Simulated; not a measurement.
The elements of this relaxed trial crystal are hidden behind letters.

```
lattice vectors (Å)
  -1.5054    1.5054    5.9919
   1.5054   -1.5054    5.9919
   1.5054    1.5054   -5.9919
fractional positions
X 0.0000 0.0000 0.0000
Z 0.6640 0.6640 0.0000
Z 0.3360 0.3360 0.0000
Q 0.1511 0.1511 0.0000
Q 0.8489 0.8489 0.0000
Q 0.5000 0.5000 0.0000
```

All numbers below come from DFT PBE, scalar-relativistic, plane waves, PAW. The final run on the 6-atom cell used 420 eV, a Γ-centred 12×12×12 mesh, 0.02 eV smearing and no spin polarisation.

```
Space group                                 : I4/mmm (No. 139)
Conventional cell                           : a = 3.011 Å, c = 11.984 Å
Volume per atom                             : 9.05 Å³
Density                                     : 5.74 g/cm³
Energy over the elements                    : −1.419 eV/atom
Gap on the 12×12×12 mesh of the 6-atom cell : 1.57 eV
```

Energies are uncorrected and count from the elements' standard states at the same level.

Problem. X is an s-block element of period 2, Z is a d-block element of period 4 and Q is a p-block element of period 2. Which elements are they?

Solution. X = Be, Z = Zn, Q = O, so the formula is BeZn2O3. Density times volume gives a mean mass of 5.74 × 9.05/1.6605 = 31.3 u per atom, and this set has 31.3 u. Among the elements that the hints allow, noble gases aside, only these give it. Be has 2 O at 1.81 Å and 4 O at 2.13 Å; around Zn lie 1 O at 1.97 Å and 5 O at 2.13–2.22 Å; O on a site of symmetry 4mm has 1 Be at 1.81 Å and 5 Zn at 2.13–2.22 Å; 1 more site not described.

Kohn–Sham gaps at this level usually fall short of measured ones. Symmetry constrained the relaxation, so the result can be a saddle point. Another cell of BeZn2O3 relaxed alike, in Cmc2_1, lies 0.32 eV/atom lower, so this cell isn't the stable form at this level.

Wall-clock times, where recorded: PBE single point (6 atoms), 7.9 s; PBE cell relaxation (3 runs, 6 to 12 atoms), 76 s to 5.1 min each. They ran on one thread of AMD EPYC 7R43 (Zen 3). Launch command: `dft run input.yaml --threads 1 --pin off --max-ram 2560MiB --backend cpu --events-out ev --progress --plain --runs-dir out`. This isn't a like-for-like benchmark. The hosts were shared with other jobs. The program was a development build.
